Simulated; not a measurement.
Method: r2SCAN, no spin polarisation; PAW, plane waves to 500 eV, 6×6×6 Γ-centred mesh, fermi-dirac occupations (width 0.1 eV), atoms fixed.

Computed maps in the lattice plane spanned by b (left to right, 5.13 Å, 16 points from zero) and c (bottom to top, 5.13 Å, 16 points from zero), 109° apart, at height 0.000 along a. The fields are smooth PAW ones with compensation charges, not the true ones near nuclei.

Valence density. Digits on a logarithmic scale: 0 up to 0.03 e/Å³, each further digit a factor of 1.6, 9 from 1.3 e/Å³ up:
```
9996311489999899
9975201479987799
8875200246654678
9996300123223479
9996200000002589
9984100000002699
9962000000003699
7530000000002478
3200000000001244
1000000000000011
1222100000000001
4554310000123223
7876420002466556
9997520036899779
9998520259999899
9997411379999899
```

Problem. The cell is PbF4. Which atoms lie within 0.2 Å of this plane, and where (fractions of b and c)?

Solution. F at (0.00, 0.65), F at (0.65, 0.00), Pb at (0.00, 0.00). The whole cell:
```
CELL_PARAMETERS angstrom
-2.96223 2.96223 2.96223
2.96223 -2.96223 2.96223
2.96223 2.96223 -2.96223
ATOMIC_POSITIONS crystal
F 0.34960 0.34960 0.34960
F 0.65040 0.00000 0.00000
F 0.00000 0.00000 0.65040
F 0.00000 0.65040 0.00000
Pb 0.00000 0.00000 0.00000
```

Origin: a known structure type with other elements, at an estimated volume, so it need not be a known compound. Caveats: atoms or cell far from equilibrium.

The run behind this (5 atoms in its input) took 55 s (wall time) on one thread (processor not recorded). The program was a development build.
